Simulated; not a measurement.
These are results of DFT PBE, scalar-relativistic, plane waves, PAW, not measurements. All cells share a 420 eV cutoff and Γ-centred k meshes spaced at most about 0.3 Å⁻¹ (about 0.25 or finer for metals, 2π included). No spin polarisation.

All energies are static (0 K, no zero-point motion).

Compare these two cells of Mg5ZrN2, each relaxed at this level.

A.

Space group P-6m2 (No. 187). a = 3.193 Å, b = 3.193 Å, c = 15.538 Å, α = 90.00°, β = 90.00°, γ = 120.00°
```json
{"atom": "Mg", "site": "2i", "symmetry": "3m.", "x": "0.6667", "y": "0.3333", "z": "0.1613"}
{"atom": "Mg", "site": "2g", "symmetry": "3m.", "x": "0.0000", "y": "0.0000", "z": "0.6649"}
{"atom": "Mg", "site": "1f", "symmetry": "-6m2", "x": "0.6667", "y": "0.3333", "z": "0.5000"}
{"atom": "Zr", "site": "1a", "symmetry": "-6m2", "x": "0.0000", "y": "0.0000", "z": "0.0000"}
{"atom": "N", "site": "2h", "symmetry": "3m.", "x": "0.3333", "y": "0.6667", "z": "0.0888"}
```

B.

Space group P4/nmm:1 (No. 129). a = 3.212 Å, b = 3.212 Å, c = 26.508 Å, α = 90.00°, β = 90.00°, γ = 90.00°
| atom | site | symmetry | x | y | z |
| --- | --- | --- | --- | --- | --- |
| Mg | 2c | 4mm | 0.0000 | 0.5000 | 0.7928 |
| Mg | 2c | 4mm | 0.0000 | 0.5000 | 0.1274 |
| Mg | 2c | 4mm | 0.0000 | 0.5000 | 0.6280 |
| Mg | 2c | 4mm | 0.5000 | 0.0000 | 0.5425 |
| Mg | 2c | 4mm | 0.0000 | 0.5000 | 0.2876 |
| Zr | 2c | 4mm | 0.0000 | 0.5000 | 0.9527 |
| N | 2c | 4mm | 0.0000 | 0.5000 | 0.8723 |
| N | 2c | 4mm | 0.0000 | 0.5000 | 0.0422 |

**Question.** Which would you expect to be lower, and how large is the difference?

**Answer.** B is lower, by 54 meV/atom. A has space group P-6m2 (No. 187), 17.2 Å³/atom and no gap on its mesh; B has space group P4/nmm (No. 129), 17.1 Å³/atom and no gap. Counting Mg or Zr atoms around N (for each partner element, those within 1.25 times its shortest distance or 1.15 times the sum of covalent radii, where it is the nearest in units of that sum or under 1.3; a plus sign parts groups by distance over the sum of covalent radii; a slash parts the counts of unlike sites), A has N 6 and B has N 1+5/6. In A, Mg on a site of symmetry 3m is surrounded by 3 N at 2.16 Å, 3 Zr at 3.11 Å and 9 Mg at 3.19–3.27 Å; around Zr lie 6 N at 2.30 Å, 6 Mg at 3.11 Å and 6 Zr at 3.19 Å; N is surrounded by 3 Mg at 2.16 Å and 3 Zr at 2.30 Å; 2 more sites not described. In B, around Mg on its first site lie 1 N at 2.11 Å and 12 Mg at 3.10–3.21 Å; around Zr lie 1 N at 2.13 Å, 5 N at 2.28–2.37 Å, 4 Mg at 3.11 Å and 8 Zr at 3.21–3.38 Å; around N on its first site lie 1 Mg at 2.11 Å, 1 Zr at 2.13 Å and 4 Mg at 2.27 Å; 5 more sites not described. Both come from invented guesses.

Cells relaxed within their symmetry can be saddle points.
